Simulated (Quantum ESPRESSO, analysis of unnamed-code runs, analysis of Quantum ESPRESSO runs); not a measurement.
# Li on a Zn site in ZnO: charge-transition level, PBE (Quantum ESPRESSO), part 2 of 4

Subject: Li on a Zn site in ZnO. Wanted: its charge-transition level, in one set-up (PBE, GBRV 1.5 PBE, 32-site cell, measured lattice, k: the single point 1/4 1/4 1/4 then 2x2x2 shifted, started with the impurity moved along one bond, dielectric constants 3.7 and 8.5 (handbook)). The model is a cell of 32 host atoms with 1 Zn taken out and 1 Li put in. The level is the Fermi energy at which two charge states have equal formation energy, after a correction for the images of the charge. The measured lattice removes the functional's error in the volume.

Quantum ESPRESSO 7.5; PBE, GBRV 1.5 PBE, 32-site cell, measured lattice, k: the single point 1/4 1/4 1/4 then 2x2x2 shifted, started with the impurity moved along one bond, dielectric constants 3.7 and 8.5 (handbook).

So far: Starting point; Relaxation, charge 0.

## (3) Single point, charge 0

The relaxed structure is kept, and the final numbers are taken at the final level and k-points.

This step: Quantum ESPRESSO plane-wave DFT, PBE, GBRV 1.5 PBE potentials; single point of a defect supercell.

pw.in reads:

```
&CONTROL
  calculation = 'scf'
  prefix = 'pwscf'
  outdir = './tmp'
  pseudo_dir = './pseudo'
  tprnfor = .true.
  disk_io = 'low'
/
&SYSTEM
  ibrav = 0
  nat = 32
  ntyp = 3
  ecutwfc = 45
  ecutrho = 360
  nbnd = 204
  occupations = 'smearing'
  smearing = 'fd'
  degauss = 0.00073499
  nspin = 2
  starting_magnetization(1) = 0.025
  starting_magnetization(2) = 0.0833
  starting_magnetization(3) = 0.1667
  tot_magnetization = 1
  nosym = .true.
/
&ELECTRONS
  conv_thr = 3d-08
  electron_maxstep = 100
  mixing_beta = 0.3
/
ATOMIC_SPECIES
Zn    65.3800 zn_pbe_v1.uspp.F.UPF
O     15.9990 o_pbe_v1.2.uspp.F.UPF
Li     6.9400 li_pbe_v1.4.uspp.F.UPF
CELL_PARAMETERS angstrom
   6.4986160000    0.0000000000    0.0000000000
  -3.2493080000    5.6279666000    0.0000000000
   0.0000000000    0.0000000000   10.4114180000
ATOMIC_POSITIONS crystal
Zn     0.1669649599    0.3371057112    0.2544779375
Zn     0.3339248434    0.1647253713   -0.0014373192
[... 1 atom line left out ...]
O      0.1705173748    0.3356065370    0.4416244201
Zn     0.1687504891    0.3413113898    0.7446808973
Zn     0.3313676369    0.1640290390    0.4979055000
[... 2 atom lines left out ...]
Zn     0.1666323885    0.8335108967    0.2536614226
[... 2 atom lines left out ...]
O      0.1653566898    0.8332079689    0.4411322448
Zn     0.1685181878    0.8334245254    0.7454640094
Li     0.3326835578    0.6657814723    0.5029069121
O      0.3335013643    0.6692439425    0.6885663133
[... 9 atom lines left out ...]
Zn     0.6632547758    0.8339626865    0.2540633122
[... 2 atom lines left out ...]
O      0.6631602974    0.8283624417    0.4413895046
Zn     0.6610680705    0.8334082555    0.7452839607
[... 2 atom lines left out ...]
O      0.6684429152    0.8327399547    0.9385062940
K_POINTS automatic
2 2 2 1 1 1
```

pp_potential.in reads:

```
&INPUTPP
  prefix = 'pwscf'
  outdir = './tmp'
  filplot = 'potential.dat'
  plot_num = 11
/
&PLOT
  nfile = 1
  filepp(1) = 'potential.dat'
  iflag = 3
  output_format = 6
  fileout = 'potential.cube'
/
```

Command:

```bash
$ OMP_NUM_THREADS=1 mpirun -n 4 pw.x -nk 2 -in pw.in > pw.out
$ OMP_NUM_THREADS=1 mpirun -n 4 pp.x -in pp_potential.in > pp_potential.out
```

What it wrote:

```text
[banner, memory and clock lines left out]
          URL

     bravais-lattice index     =            0
     lattice parameter (alat)  =      12.2806  a.u.
     unit-cell volume          =    2569.6790 (a.u.)^3
     number of atoms/cell      =           32
     number of atomic types    =            3
     number of electrons       =       399.00 (up: 200.00, down: 199.00)
     number of Kohn-Sham states=          204
     kinetic-energy cutoff     =      45.0000  Ry
     charge density cutoff     =     360.0000  Ry
     scf convergence threshold =      3.0E-08
     mixing beta               =       0.3000
     number of iterations used =            8  plain     mixing
     Exchange-correlation=  SLA  PW   PBX  PBC
                           (   1   4   3   4   0   0   0)

     celldm(1)=  12.280604  celldm(2)=   0.000000  celldm(3)=   0.000000
     celldm(4)=   0.000000  celldm(5)=   0.000000  celldm(6)=   0.000000

     crystal axes: (cart. coord. in units of alat)
               a(1) = (   1.000000   0.000000   0.000000 )
               a(2) = (  -0.500000   0.866025   0.000000 )
               a(3) = (   0.000000   0.000000   1.602098 )

     reciprocal axes: (cart. coord. in units 2 pi/alat)
               b(1) = (  1.000000  0.577350 -0.000000 )
               b(2) = (  0.000000  1.154701  0.000000 )
               b(3) = (  0.000000 -0.000000  0.624182 )

     PseudoPot. # 1 for Zn read from file:
     zn_pbe_v1.uspp.F.UPF
     Pseudo is Ultrasoft, Zval = 20.0
     Generated by new atomic code, or converted to UPF format
     Using radial grid of  943 points,  6 beta functions with:
                l(1) =   0
                l(2) =   0
                l(3) =   1
                l(4) =   1
                l(5) =   2
                l(6) =   2
     Q(r) pseudized with  8 coefficients,  rinner =    1.100   1.100   1.100
                                                       1.100   1.100

     PseudoPot. # 2 for O  read from file:
     o_pbe_v1.2.uspp.F.UPF
     Pseudo is Ultrasoft + core correction, Zval =  6.0
     Generated by new atomic code, or converted to UPF format
     Using radial grid of  737 points,  5 beta functions with:
                l(1) =   0
                l(2) =   0
                l(3) =   1
                l(4) =   1
                l(5) =   2
     Q(r) pseudized with  8 coefficients,  rinner =    0.900   0.900   0.900
                                                       0.900   0.900

     PseudoPot. # 3 for Li read from file:
     li_pbe_v1.4.uspp.F.UPF
     Pseudo is Ultrasoft, Zval =  3.0
     Generated by new atomic code, or converted to UPF format
     Using radial grid of  751 points,  5 beta functions with:
                l(1) =   0
                l(2) =   0
                l(3) =   0
                l(4) =   1
                l(5) =   1
     Q(r) pseudized with 10 coefficients,  rinner =    1.150   1.150   1.150

     atomic species   valence    mass     pseudopotential
     Zn               20.00    65.38000     Zn( 1.00)
     O                 6.00    15.99900     O ( 1.00)
     Li                3.00     6.94000     Li( 1.00)

     Starting magnetic structure
     atomic species   magnetization
     Zn              0.025
     O               0.083
     Li              0.167

     No symmetry found

   Cartesian axes

     site n.     atom                  positions (alat units)
         1        Zn     tau(   1) = (  -0.0015879   0.2919421   0.4076985  )
         2        Zn     tau(   2) = (   0.2515622   0.1426564  -0.0023027  )
         3        O      tau(   3) = (   0.2480333   0.1449998   0.3041500  )
         4        O      tau(   4) = (   0.0027141   0.2906438   0.7075255  )
         5        Zn     tau(   5) = (  -0.0019052   0.2955843   1.1930516  )
         6        Zn     tau(   6) = (   0.2493531   0.1420533   0.7976933  )
         7        O      tau(   7) = (   0.2496805   0.1458663   1.1056751  )
         8        O      tau(   8) = (   0.0018928   0.2876314   1.5031170  )
         9        Zn     tau(   9) = (  -0.2501231   0.7218416   0.4063904  )
        10        Zn     tau(  10) = (   0.0028419   0.5759634  -0.0041728  )
        11        O      tau(  11) = (  -0.0017398   0.5785000   0.3014922  )
        12        O      tau(  12) = (  -0.2512473   0.7215793   0.7067370  )
        13        Zn     tau(  13) = (  -0.2481941   0.7217668   1.1943062  )
        14        Li     tau(  14) = (  -0.0002072   0.5765837   0.8057060  )
        15        O      tau(  15) = (  -0.0011206   0.5795823   1.1031505  )
        16        O      tau(  16) = (  -0.2487608   0.7208457   1.5039101  )
        17        Zn     tau(  17) = (   0.4983859   0.2899710   0.3999271  )
        18        Zn     tau(  18) = (   0.7538721   0.1428054  -0.0021524  )
        19        O      tau(  19) = (   0.7495575   0.1450903   0.3041290  )
        20        O      tau(  20) = (   0.5022283   0.2869472   0.7062441  )
        21        Zn     tau(  21) = (   0.4992939   0.2899394   1.1983113  )
        22        Zn     tau(  22) = (   0.7568304   0.1397572   0.7952369  )
        23        O      tau(  23) = (   0.7500978   0.1452980   1.1042569  )
        24        O      tau(  24) = (   0.5017076   0.2875614   1.5055715  )
[...]
Magnetic moment per site  (integrated on atomic sphere of radius R)
     atom   1 (R=0.123)  charge= 17.3229  magn=  0.0161
     atom   2 (R=0.123)  charge= 17.3267  magn=  0.0096
     atom   3 (R=0.123)  charge=  5.3133  magn=  0.0343
     atom   4 (R=0.123)  charge=  5.3055  magn=  0.0819
     atom   5 (R=0.123)  charge= 17.3248  magn=  0.0163
     atom   6 (R=0.123)  charge= 17.3209  magn=  0.0280
     atom   7 (R=0.123)  charge=  5.3215  magn=  0.0402
     atom   8 (R=0.123)  charge=  5.3202  magn=  0.0301
     atom   9 (R=0.123)  charge= 17.3234  magn=  0.0160
     atom  10 (R=0.123)  charge= 17.3260  magn=  0.0110
[...]
atom  28 (R=0.123)  charge=  5.3050  magn=  0.0826
     atom  29 (R=0.123)  charge= 17.3250  magn=  0.0164
     atom  30 (R=0.123)  charge= 17.3209  magn=  0.0282
     atom  31 (R=0.123)  charge=  5.3210  magn=  0.0405
     atom  32 (R=0.123)  charge=  5.3206  magn=  0.0300

     End of self-consistent calculation

 ------ SPIN UP ------------

          k = 0.2500 0.4330 0.1560 ( 13103 PWs)   bands (ev):

  -115.3369-115.3304-115.3288-115.3167-115.3146-115.3103-115.2607-115.2603
  -115.2406-115.2354-115.2343-115.2244-115.2128-115.2040-115.2018 -69.5357
   -69.5303 -69.5298 -69.5297 -69.5260 -69.5229 -69.5206 -69.5199 -69.5193
   -69.5172 -69.5152 -69.5120 -69.5090 -69.5076 -69.5067 -69.5054 -69.5013
   -69.5006 -69.4608 -69.4597 -69.4553 -69.4551 -69.4433 -69.4432 -69.4429
   -69.4395 -69.4376 -69.4336 -69.4307 -69.4298 -69.4262 -69.4227 -69.4182
   -69.4152 -69.4148 -69.4124 -69.4110 -69.4104 -69.4081 -69.4050 -69.3952
   -69.3944 -69.3900 -69.3761 -69.3733 -34.1334  -9.5364  -9.3594  -9.3210
    -9.2925  -9.1879  -9.1444  -9.1104  -9.0461  -9.0310  -9.0085  -8.9747
    -8.9579  -8.6393  -8.6198  -8.5223  -8.4727   2.2004   2.2128   2.2356
     2.2617   2.2828   2.2950   2.3556   2.3963   2.4216   2.4645   2.5255
     2.5420   2.5587   2.5710   2.6145   2.6448   2.6878   2.6976   2.7101
[...]
11.3981  12.3101  12.7310  12.8265

          k = 0.2500 0.4330-0.1560 ( 13103 PWs)   bands (ev):

  -115.3369-115.3304-115.3288-115.3167-115.3146-115.3103-115.2607-115.2603
  -115.2406-115.2354-115.2343-115.2244-115.2128-115.2040-115.2018 -69.5357
[...]
11.3986  12.3095  12.7313  12.8255

          k = 0.2500-0.1443 0.1560 ( 13104 PWs)   bands (ev):

  -115.3369-115.3304-115.3288-115.3167-115.3146-115.3103-115.2607-115.2603
  -115.2406-115.2354-115.2343-115.2244-115.2128-115.2040-115.2018 -69.5357
[...]
10.4152  11.5996  12.9961  13.1304

          k = 0.2500-0.1443-0.1560 ( 13104 PWs)   bands (ev):

  -115.3369-115.3304-115.3288-115.3167-115.3146-115.3103-115.2607-115.2603
  -115.2406-115.2354-115.2343-115.2244-115.2128-115.2040-115.2018 -69.5357
[...]
10.4158  11.5972  12.9998  13.1174

 ------ SPIN DOWN ----------

          k = 0.2500 0.4330 0.1560 ( 13103 PWs)   bands (ev):

  -115.3172-115.3123-115.3086-115.3008-115.2986-115.2919-115.2338-115.2332
  -115.2140-115.2085-115.2073-115.1876-115.1817-115.1578-115.1553 -69.5155
[...]
11.4358  12.3508  12.7584  12.8517

          k = 0.2500 0.4330-0.1560 ( 13103 PWs)   bands (ev):

  -115.3172-115.3123-115.3086-115.3008-115.2986-115.2919-115.2338-115.2332
  -115.2140-115.2085-115.2073-115.1876-115.1817-115.1578-115.1553 -69.5155
[...]
11.4362  12.3502  12.7587  12.8507

          k = 0.2500-0.1443 0.1560 ( 13104 PWs)   bands (ev):

  -115.3172-115.3123-115.3086-115.3008-115.2986-115.2919-115.2338-115.2332
  -115.2140-115.2085-115.2073-115.1876-115.1817-115.1578-115.1553 -69.5155
[...]
10.4424  11.6335  13.0250  13.1477

          k = 0.2500-0.1443-0.1560 ( 13104 PWs)   bands (ev):

  -115.3172-115.3123-115.3086-115.3008-115.2986-115.2919-115.2338-115.2332
  -115.2140-115.2085-115.2073-115.1876-115.1817-115.1578-115.1553 -69.5155
[...]
4.7935   4.8698   4.9667   5.0436   5.2788   5.4256   5.5552   5.6876
     5.8744   5.9144   5.9827   6.1342   6.2373   6.3255   6.4569   6.5470
     6.6063   6.6594   6.7162   6.7786   6.8112   6.9952   7.0425   7.0591
     7.1814   7.1941   7.2201   7.2296   7.2600   7.2886   7.3142   7.3453
     7.4024   7.5219   7.5639   7.6284   7.7922   7.9164   8.0621   8.1747
    10.4429  11.6311  13.0282  13.1353

     the spin up/dw Fermi energies are     9.2263    7.9920 ev

!    total energy              =   -7455.53156991 Ry
     estimated scf accuracy    <       0.00000001 Ry
     smearing contrib. (-TS)   =      -0.00000665 Ry
     internal energy E=F+TS    =   -7455.53156327 Ry

     The total energy is F=E-TS. E is the sum of the following terms:
     one-electron contribution =   -6234.26333175 Ry
     hartree contribution      =    3277.26742707 Ry
     xc contribution           =    -754.79122393 Ry
     ewald contribution        =   -3743.74443466 Ry

     total magnetization       =     1.00 Bohr mag/cell
     absolute magnetization    =     1.15 Bohr mag/cell

     convergence has been achieved in  16 iterations

     Forces acting on atoms (cartesian axes, Ry/au):

     atom    1 type  1   force =     0.00125473    0.00059085    0.00189060
     atom    2 type  1   force =    -0.00177764    0.00031821    0.00332977
     atom    3 type  2   force =     0.00091907    0.00049809   -0.00287330
     atom    4 type  2   force =    -0.00278875   -0.00223051    0.00066005
     atom    5 type  1   force =     0.00335225   -0.00059956    0.00118066
     atom    6 type  1   force =    -0.00225827   -0.00016933   -0.00155621
     atom    7 type  2   force =    -0.00169610    0.00140347   -0.00050996
     atom    8 type  2   force =     0.00032022   -0.00019078   -0.00258183
     atom    9 type  1   force =    -0.00054212    0.00045352    0.00414120
     atom   10 type  1   force =    -0.00260354    0.00140558    0.00276716
[...]
atom   28 type  2   force =     0.00005375    0.00447637    0.00033188
     atom   29 type  1   force =     0.00224956   -0.00293680    0.00046896
     atom   30 type  1   force =    -0.00027570    0.00187946   -0.00197508
     atom   31 type  2   force =    -0.00217259    0.00049941    0.00019989
     atom   32 type  2   force =     0.00056119    0.00009011   -0.00215211

     Total force =     0.017948     Total SCF correction =     0.000477
```

Numbers from this step:

```
total moment                          : 1.0000 μB
integral of the absolute spin density : 1.150 μB
```

[end of part 2 of 4]

[Logs are printed without paths, hosts, clocks, repeated set-up lines and the standing remarks that a program may print on its own settings, such as how far it seeks lower states.]

[Hosts, paths, dates, database ids (printed as entryN), source tags and the programs' standing remarks are cut or masked in the printed files.]

[For some hosts the program warned that the k-mesh of the response run may be too coarse for force constants and the static dielectric constant; such warnings are not shown here.]
